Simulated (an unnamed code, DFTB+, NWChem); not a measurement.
**Computed against measured: dipole moment**

10 molecules of light elements (H to F); the dipole moment in D, computed less measured. Shapes, held fixed at every level: PBE0-D4/def2-TZVP. No vibrational averaging. Dipoles are compared by magnitude; molecules under 1 D, whose direction can flip, are left out. Programs: unnamed code, DFTB+ 25.1, NWChem 7.3.0. Measured values: NIST CCCBDB.

Levels: A = DFTB2; B = HF/def2-SVP; C = r2SCAN-D4/def2-TZVPP; D = B3LYP-D4/def2-TZVPP.

| molecule | measured | A | B | C | D |
| --- | --- | --- | --- | --- | --- |
| H2O (water) | 1.85 | -0.32 | +0.28 | +0.08 | +0.09 |
| H2CO (formaldehyde) | 2.33 | -0.65 | +0.40 | -0.10 | -0.02 |
| C2H2O (ethenone) | 1.42 | -0.84 | +0.26 | -0.01 | +0.03 |
| CH3N (methanimine) | 2.00 | -0.99 | +0.20 | -0.04 | -0.01 |
| CH4O (methanol) | 1.70 | -0.39 | +0.18 | -0.10 | -0.06 |
| C2H4O (oxirane) | 1.89 | +0.05 | +0.47 | -0.11 | -0.02 |
| CH5N (methylamine) | 1.31 | -0.67 | +0.13 | -0.03 | -0.01 |
| C2H5N (N-methylmethanimine) | 1.53 | -0.76 | +0.21 | -0.10 | -0.06 |
| C3H6O (acetone) | 2.88 | -0.51 | +0.40 | +0.09 | +0.11 |
| C3H6O (propylene oxide) | 2.01 | -0.02 | +0.37 | -0.16 | -0.09 |

(1) Sum up the errors.

Answers

(1) 
| level | kind | mean error | mean absolute error | worst case |
| --- | --- | --- | --- | --- |
| DFTB2 | semi-empirical | -0.510 | 0.520 | CH3N |
| HF/def2-SVP | Hartree–Fock | +0.290 | 0.290 | C2H4O |
| r2SCAN-D4/def2-TZVPP | meta-GGA | -0.048 | 0.082 | C3H6O (propylene oxide) |
| B3LYP-D4/def2-TZVPP | global hybrid | -0.004 | 0.050 | C3H6O (acetone) |

On this set B3LYP-D4/def2-TZVPP has the smallest mean absolute error and DFTB2 the largest. DFTB2 is too low in 9 of 10; HF/def2-SVP is too high in 10 of 10; r2SCAN-D4/def2-TZVPP is too low in 8 of 10; B3LYP-D4/def2-TZVPP is too low in 7 of 10. The levels differ in basis as well as in method. The smallest two are near a tie. The set is small.

Timing: PBE0-D4/def2-TZVP vibrational analysis in the unnamed code (10 runs, 3 to 10 atoms), 0.8 s to 3.2 min each on 2 threads. The times give a sense of scale. Some hosts were shared with other jobs. The unnamed code was a development build.
